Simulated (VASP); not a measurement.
# BP2 in VASP: a series of runs

The runs below take BP2 through single point, with PBE.

Program: VASP 6.6.1. These are calculated values, not measurements. Logs are shortened: lines on timing, memory, paths and dates and some standing lists are left out, and cuts for length are marked.

## Step 1: The cell of the first run

The cell holds a sheet with vacuum, 3 atoms: a = 2.976 Å, b = 2.976 Å, c = 29.054 Å, α = 90.00°, β = 90.00°, γ = 120.00°.

The cell was built by a generator and needn't be a form met in nature.

## Step 2: Single point, PBE (species swapped into a sheet of the CoS2 type)

INCAR reads:

```
SYSTEM = BP2
PREC     = Accurate       ! precision mode
ENCUT    = 520            ! plane-wave cutoff, eV
EDIFF    = 1E-7           ! SCF threshold, eV
ISMEAR   = 0              ! smearing method
SIGMA    = 0.1            ! smearing width, eV
LREAL    = .False.        ! projectors in reciprocal space
LASPH    = .True.         ! aspherical terms in the spheres
NELM     = 100            ! most SCF steps
ALGO     = Fast           ! electronic algorithm
ISIF     = 2              ! what is computed and relaxed
LWAVE    = .False.        ! write WAVECAR
LCHARG   = .False.        ! write CHGCAR
LDIPOL   = .True.       
IDIPOL   = 3            
DIPOL    = 0.5 0.5 0.276
GGA      = PE             ! functional
NBANDS   = 14             ! bands
```

KPOINTS reads:

```
regular mesh
0
Gamma
  18 18 1
  0 0 0
```

POSCAR reads:

```
BP2
1.0
    2.9756425603     -0.0000000029      0.0000000000
   -1.4878212776      2.5769820512      0.0000000000
    0.0000000000      0.0000000000     29.0535305079
B P
1 2
Direct
    0.0000000000      0.0000000000      0.2757240856
    0.6666666667      0.3333333333      0.3162847576
    0.3333333333      0.6666666667      0.2351634136
```

Potentials or basis: VASP PAW PBE potentials, release 64 (B, P).

On the command line:

```
$ cat potpaw_PBE.64/B/POTCAR potpaw_PBE.64/P/POTCAR > POTCAR
$ mpirun -np 1 vasp_std > vasp.out
```

OUTCAR:

```text
SYSTEM = BP2
   PREC = Accurate
   ENCUT = 520
   EDIFF = 1E-7
   ISMEAR = 0
   LREAL = .False.
   LASPH = .True.
   NELM = 100
   ISIF = 2
   GGA = PE

 ion  position               nearest neighbor table
   1  0.000  0.000  0.276-   3 2.08   2 2.08   3 2.08   2 2.08   3 2.08   2 2.08
   2  0.667  0.333  0.316-   1 2.08   1 2.08   1 2.08   3 2.92   3 2.92   3 2.92
   3  0.333  0.667  0.235-   1 2.08   1 2.08   1 2.08   2 2.92   2 2.92   2 2.92

  LATTYP: Found a hexagonal cell.
 ALAT       =     2.9756425603
 C/A-ratio  =     9.7637837607

  Lattice vectors:

 A1 = (   2.9756425603,  -0.0000000029,   0.0000000000)
 A2 = (  -1.4878212776,   2.5769820512,   0.0000000000)
 A3 = (   0.0000000000,   0.0000000000,  29.0535305079)

Analysis of symmetry for initial positions (statically):
=====================================================================
 Subroutine PRICEL returns:
 Original cell was already a primitive cell.

 Routine SETGRP: Setting up the symmetry group for a
 hexagonal supercell.

 Subroutine GETGRP returns: Found 12 space group operations
 (whereof  6 operations were pure point group operations)
 out of a pool of 24 trial point group operations.

The static configuration has the point symmetry C_3v.
 The point group associated with its full space group is D_3d.

Analysis of symmetry for dynamics (positions and initial velocities):
=====================================================================
 Subroutine PRICEL returns:
 Original cell was already a primitive cell.

 Routine SETGRP: Setting up the symmetry group for a
 hexagonal supercell.

 Subroutine GETGRP returns: Found 12 space group operations
 (whereof  6 operations were pure point group operations)
 out of a pool of 24 trial point group operations.

The dynamic configuration has the point symmetry C_3v.
 The point group associated with its full space group is D_3d.

 Subroutine INISYM returns: Found 12 space group operations
 (whereof  6 operations are pure point group operations),
 and found     1 'primitive' translations

----------------------------------------------------------------------------------------

                                     Primitive cell

  volume of cell :     222.7876

  direct lattice vectors                    reciprocal lattice vectors
     2.975642560 -0.000000003  0.000000000     0.336061869  0.194025410  0.000000000
    -1.487821278  2.576982051  0.000000000     0.000000000  0.388050821  0.000000000
     0.000000000  0.000000000 29.053530508     0.000000000  0.000000000  0.034419225

  length of vectors
     2.975642560  2.975642560 29.053530508     0.388050821  0.388050821  0.034419225

  position of ions in fractional coordinates (direct lattice)
     0.000000000  0.000000000  0.275724086
     0.666666667  0.333333333  0.316284758
     0.333333333  0.666666667  0.235163414

  ion indices of the primitive-cell ions
   primitive index   ion index
                 1           1
                 2           2
                 3           3

----------------------------------------------------------------------------------------

 KPOINTS: regular mesh

Automatic generation of k-mesh.
 Grid dimensions read from file:
 generate k-points for:   18   18    1

 Generating k-lattice:

  Cartesian coordinates                     Fractional coordinates (reciprocal lattice)
     0.018670104  0.010779189  0.000000000     0.055555556 -0.000000000  0.000000000
     0.000000000  0.021558379  0.000000000     0.000000000  0.055555556  0.000000000
     0.000000000  0.000000000  0.034419225     0.000000000  0.000000000  1.000000000

  Length of vectors
     0.021558379  0.021558379  0.034419225

  Shift w.r.t. Gamma in fractional coordinates (k-lattice)
     0.000000000  0.000000000  0.000000000

 Subroutine IBZKPT returns following result:
 ===========================================

 Found     37 irreducible k-points:

 Following reciprocal coordinates:
            Coordinates               Weight
  0.000000  0.000000  0.000000      1.000000
  0.055556  0.000000  0.000000      6.000000
  0.111111  0.000000  0.000000      6.000000
  0.166667  0.000000  0.000000      6.000000
  0.222222  0.000000  0.000000      6.000000
  0.277778  0.000000  0.000000      6.000000
[... 16 lines left out ...]
  0.333333  0.111111  0.000000     12.000000
  0.388889  0.111111  0.000000     12.000000
 [... further k-points ...]
   k-points           NKPTS =     37   k-points in BZ     NKDIM =     37   number of bands    NBANDS=     14
   number of dos      NEDOS =    301   number of ions     NIONS =      3
   total plane-waves  NPLWV = 124416
   dimension x,y,z NGX =    24 NGY =   24 NGZ =  216
   dimension x,y,z NGXF=    48 NGYF=   48 NGZF=  432
   ions per type =               1   2
   NGX,Y,Z   is equivalent  to a cutoff of  13.41, 13.41, 12.36 a.u.
   NGXF,Y,Z  is equivalent  to a cutoff of  26.82, 26.82, 24.72 a.u.
 SYSTEM =  BP2
   PREC   = accura    normal or accurate (medium, high low for compatibility)
   ISTART =      0    job   : 0-new  1-cont  2-samecut
   ICHARG =      2    charge: 1-file 2-atom 10-const
   ISPIN  =      1    spin polarized calculation?
   LNONCOLLINEAR =      F non collinear calculations
   LSORBIT =      F    spin-orbit coupling
   LASPH  =      T    aspherical Exc in radial PAW
   ENCUT  =  520.0 eV  38.22 Ry    6.18 a.u.   5.53  5.53 54.02*2*pi/ulx,y,z
   NELM   =    100;   NELMIN=  2; NELMDL= -5     # of ELM steps
   EDIFF  = 0.1E-06   stopping-criterion for ELM
   LREAL  =      F    real-space projection
   EDIFFG = 0.1E-05   stopping-criterion for IOM
   NSW    =      0    number of steps for IOM
   IBRION =     -1    ionic relax: 0-MD 1-quasi-New 2-CG
   NFREE  =      0    steps in history (QN), initial steepest desc. (CG)
   ISIF   =      2    stress and relaxation
   ISYM   =      2    0-nonsym 1-usesym 2-fastsym
   POTIM  = 0.5000    time-step for ionic-motion
   TEBEG  =    0.0;   TEEND  =   0.0 temperature during run
   PSTRESS=    0.0 pullay stress
   NELECT =      13.0000    total number of electrons
   NUPDOWN=      -1.0000    fix difference up-down
   EMIN   =  10.00;   EMAX   =-10.00  energy-range for DOS
   EFERMI =   0.00;   METHOD = LEGACY
   ISMEAR =     0;   SIGMA  =   0.10  broadening in eV -4-tet -1-fermi 0-gaus
   EFERMI_NEDOS =   21; number of points for ismear=-14 and -15
   IALGO  =     68    algorithm
   IMIX   =      4    mixing-type and parameters
     AMIX     =   0.40;   BMIX     =  1.00
     AMIX_MAG =   1.60;   BMIX_MAG =  1.00
  volume/ion in A,a.u.               =      74.26       501.15
  Fermi-wavevector in a.u.,A,eV,Ry     =   0.634978  1.199935  5.485835  0.403198
  Thomas-Fermi vector in A             =   1.699156
   LORBIT       =      0    0 simple, 1 ext, 2 COOP (PROOUT), +10 PAW based schemes
   GGA     = PE    functional components
   LHFCALC =     F    Hartree Fock is set to
   AEXX    =    0.0000 exact exchange contribution
   IVDW    =     0    specifies the selected vdW correction
   LEPSILON=     F    determine dielectric tensor
   LRPA    =     F    only Hartree local field effects (RPA)
 non-spin polarized calculation
 RMM-DIIS sequential band-by-band and
 Gauss-broadening in eV      SIGMA  =   0.10
  energy-cutoff  :      520.00
  volume of cell :      222.79
 maximum number of plane-waves:      6109
 NGX is ok and might be reduce to    24
   NGX = 11   NGY = 11   NGZ =109

 dipolmoment           0.000000      0.000000     -0.000001 electrons x Angstroem

 number of electron      13.0000002 magnetization

 dipolmoment           0.000000      0.000000      0.000000 electrons x Angstroem

 Free energy of the ion-electron system (eV)
  ---------------------------------------------------
  ext. energy  EPLUGINS =         0.00000000
  ---------------------------------------------------
  free energy    TOTEN  =       -15.47319414 eV

  energy without entropy =      -15.45881718  energy(sigma->0) =      -15.46600566

 E-fermi :  -2.6795     XC(G=0):  -2.4091

 val. band max:       -2.6888452425   @ k =   0.2778   0.1111   0.0000
 cond. band min:      -2.6701317787   @ k =   0.2222   0.0556   0.0000
 fundamental gap:      0.0187134638
 Fermi energy:        -2.6794723382

 k-point     1 :       0.0000    0.0000    0.0000
  band No.  band energies     occupation
      1     -18.8484      2.00000
      2     -14.9644      2.00000
      3      -8.4298      2.00000
      4      -4.0346      2.00000
      5      -2.4928      0.00831
      6      -2.4928      0.00831
      7      -0.2597      0.00000
      8      -0.2597      0.00000
      9       1.5017      0.00000
     10       1.9609      0.00000
     11       2.3595      0.00000
     12       2.7715      0.00000
     13       3.4719      0.00000
     14       4.1122      0.00000

 k-point     2 :       0.0556    0.0000    0.0000
  band No.  band energies     occupation
      1     -18.7877      2.00000
      2     -14.9038      2.00000
      3      -8.3755      2.00000
      4      -3.9930      2.00000
      5      -2.9819      1.99998
      6      -2.7494      1.67760
      7      -0.4962      0.00000
      8      -0.0747      0.00000
      9       1.5694      0.00000
     10       2.0211      0.00000
     11       2.4293      0.00000
     12       2.8384      0.00000
     13       3.1951      0.00000
     14       3.4259      0.00000
[... 343 lines left out ...]
      1     -15.7650      2.00000
      2     -12.5334      2.00000
      3     -10.3918      2.00000
      4      -7.8075      2.00000
      5      -6.5501      2.00000
      6      -5.4513      2.00000
      7      -2.7548      1.71330
      8      -1.6167      0.00000
      9       0.3110      0.00000
     10       2.2404      0.00000
     11       3.2058      0.00000
     12       4.5648      0.00000
     13       5.0478      0.00000
     14       5.7122      0.00000

 k-point    24 :       0.3889    0.1111    0.0000
  band No.  band energies     occupation
      1     -14.9415      2.00000
      2     -12.9535      2.00000
      3     -10.3075      2.00000
      4      -8.5978      2.00000
      5      -6.8606      2.00000
      6      -5.1376      2.00000
      7      -2.7428      1.62940
      8      -1.9931      0.00000
      9       0.1995      0.00000
     10       2.1691      0.00000
     11       2.9013      0.00000
     12       4.4037      0.00000
     13       5.7226      0.00000
     14       6.1003      0.00000

 [... further k-points ...]

------------------------ aborting loop because EDIFF is reached ----------------------------------------

 vacuum level on the upper side and lower side of the slab       (xc-potential included)        -0.011        -0.012

  FORCE on cell =-STRESS in cart. coord.  units (eV):
  Direction    XX          YY          ZZ          XY          YZ          ZX
  --------------------------------------------------------------------------------------
  -------------------------------------------------------------------------------------
  Total       -0.0632926     -0.0632926     -0.0820599     -0.0000000      0.0000000     -0.0000000
  in kB       -0.4551688     -0.4551688     -0.5901337     -0.0000000      0.0000000     -0.0000000
  external PRESSURE =      -0.5001571 kB  Pullay stress =       0.0000000 kB

 VOLUME and BASIS-vectors are now :
 -----------------------------------------------------------------------------
  energy-cutoff  :      520.00
  volume of cell :      222.79
      direct lattice vectors                 reciprocal lattice vectors
     2.975642560 -0.000000003  0.000000000     0.336061869  0.194025410  0.000000000
    -1.487821278  2.576982051  0.000000000     0.000000000  0.388050821  0.000000000
     0.000000000  0.000000000 29.053530508     0.000000000  0.000000000  0.034419225

 POSITION                                       TOTAL-FORCE (eV/Angst)
 -----------------------------------------------------------------------------------
      0.00000      0.00000      8.01076         0.000000      0.000000      0.000000
      1.48782      0.85899      9.18919        -0.000000      0.000000     -0.029092
      0.00000      1.71799      6.83233        -0.000000     -0.000000      0.029092
 -----------------------------------------------------------------------------------
    total drift:                                0.000000     -0.000000      0.000007

  FREE ENERGIE OF THE ION-ELECTRON SYSTEM (eV)
  ---------------------------------------------------
  free  energy   TOTEN  =       -15.4731941415 eV

  energy  without entropy=      -15.4588171813  energy(sigma->0) =      -15.46600566

 vacuum level on the upper side and lower side of the slab         2.273         2.272
```

It took 1.8 min on 1 thread of Intel Xeon 6975P-C (Granite Rapids), shared host; peak memory 0.39 GiB.

Results:

- Free energy: -15.4732 eV
- Largest force: 0.029 eV/Å
- Band gap on the k mesh: none (metal or under the smearing width)

Forces in eV/Å, atoms in the order of the input:
```
B    0.000  0.000  0.000
P    0.000  0.000 -0.029
P    0.000  0.000  0.029
```

Levels at points of the mesh, in eV from the Fermi level:
| k point | band 4 | band 5 | band 6 | band 7 | band 8 | band 9 |
| --- | --- | --- | --- | --- | --- | --- |
| (0.00, 0.00, 0.00) | -1.36 | 0.19 | 0.19 | 2.42 | 2.42 | 4.18 |
| (0.50, 0.00, 0.00) | -6.73 | -3.16 | -2.24 | -0.10 | 1.59 | 1.81 |

## Step 3: Single point, PBE (species swapped into a sheet of the CoS2 type)

INCAR reads:

```
SYSTEM = BP2
PREC = Accurate
ENCUT = 520
EDIFF = 1E-6
ISMEAR = 0
SIGMA = 0.1
LREAL = .False.
LASPH = .True.
NELM = 100
ALGO = Normal
ISIF = 2
LWAVE = .False.
LCHARG = .False.
LDIPOL = .True.
IDIPOL = 3
DIPOL = 0.5 0.5 0.276
GGA = PE
NBANDS = 14
```

KPOINTS reads:

```
Automatic mesh
0
Gamma
  18 18 1
  0 0 0
```

POSCAR is that of step 2.

Potentials or basis: VASP PAW PBE potentials, release 64 (B, P).

On the command line:

```
$ cat potpaw_PBE.64/B/POTCAR potpaw_PBE.64/P/POTCAR > POTCAR
$ mpirun -np 1 vasp_std > vasp.out
```

It took 1.7 min on 1 thread of Intel Xeon 6975P-C (Granite Rapids), shared host; peak memory 0.39 GiB.

The run converged. Its results:

```yaml
Free_energy: -15.4732 eV
Largest_force: 0.029 eV/Å
Band_gap_on_the_k_mesh: none (metal or under the smearing width)
```

Forces in eV/Å, atoms in the order of the input:
```
B    0.000  0.000  0.000
P    0.000  0.000 -0.029
P    0.000  0.000  0.029
```

Levels at points of the mesh, in eV from the Fermi level:
| k point | band 2 | band 3 | band 4 | band 5 | band 6 | band 7 | band 8 | band 9 | band 10 | band 11 |
| --- | --- | --- | --- | --- | --- | --- | --- | --- | --- | --- |
| (0.00, 0.00, 0.00) | -12.28 | -5.75 | -1.36 | 0.19 | 0.19 | 2.42 | 2.42 | 4.18 | 4.64 | 5.02 |
| (0.50, 0.00, 0.00) | -11.01 | -7.13 | -6.73 | -3.16 | -2.24 | -0.10 | 1.59 | 1.81 | 4.00 | 5.38 |
